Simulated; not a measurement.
# ScPt3 (AuCu3 type): a single-point run

The task is a single-point run on ScPt3 (AuCu3 type). The structure is shown as the input types it.

Method: DFT PBE, scalar-relativistic, plane waves, PAW.

## (1) The structure to begin with

It takes space group Pm-3m (No. 221, cubic). Conventional cell: a = 4.006 Å, b = 4.006 Å, c = 4.006 Å, α = 90.00°, β = 90.00°, γ = 90.00°. Sc (site symmetry m-3m) is surrounded by 12 Pt at 2.83 Å. Around Pt (site symmetry 4/mmm) lie 4 Sc at 2.83 Å and 8 Pt at 2.83 Å.

Structure file:

```cif
data_structure
_symmetry_space_group_name_H-M 'Pm-3m'
_symmetry_Int_Tables_number 221
_cell_length_a 4.0064
_cell_length_b 4.0064
_cell_length_c 4.0064
_cell_angle_alpha 90.000
_cell_angle_beta 90.000
_cell_angle_gamma 90.000
_cell_volume 64.31
loop_
_atom_site_label
_atom_site_type_symbol
_atom_site_symmetry_multiplicity
_atom_site_Wyckoff_symbol
_atom_site_fract_x
_atom_site_fract_y
_atom_site_fract_z
_atom_site_occupancy
Sc1 Sc 1 a 0.00000 0.00000 0.00000 1
Pt1 Pt 3 c 0.00000 0.50000 0.50000 1
```

## (2) The calculation

input.yaml reads:

```yaml
crystal:
  lattice:
    - [4.0064100507, 0.0, 0.0]
    - [0.0, 4.0064100507, 0.0]
    - [0.0, 0.0, 4.0064100507]
  atoms:
    - { symbol: Sc, position: [0.0, 0.0, 0.0] }
    - { symbol: Pt, position: [0.0, 0.5, 0.5] }
    - { symbol: Pt, position: [0.5, 0.5, 0.0] }
    - { symbol: Pt, position: [0.5, 0.0, 0.5] }
basis:
  ecutwfc: 420
  ecutrho_ratio: 4
kpoints:
  mp_grid: { grid: [8, 8, 8] }
hamiltonian:
  xc: pbe
scf:
  occupations: { method: gaussian, width: 0.05 }
  max_iter: 50
output:
  forces: true
  stress: true
magnetization:
  spin_polarized: true
  initial_magnetization: 7
```

Run with:

```console
$ dft run input.yaml --threads 2 --pin off --max-ram 2662MiB --backend cpu --events-out ev --progress --plain --runs-dir out
```

What happens when this is run?

The run converged and reported no error, with warnings (given moment on shells, seeded moment not kept). Its log warns: «where an SCF of this run starts from atoms to list the orders of its open shells, Sc (site 0, from 0) starts with 1.00 μB on its 3d shell ...»

The suspect setting: magnetization.spin_polarized is true; magnetization.initial_magnetization is 7. What could go wrong: unrealistic starting moment. The run ends with a total moment of 0.00 μB. It still converged here, which does not make the setting sound.

The test: delete magnetization.spin_polarized and magnetization.initial_magnetization (the default then holds).

Of two timed runs behind this (inputs of 4 atoms), the shorter took 2.1 s of wall time and the longer 7.9 s, on 2 threads of Arm Neoverse V1. Of these: PBE single point, 2.1 s. The hosts were shared, and the program was a development build.
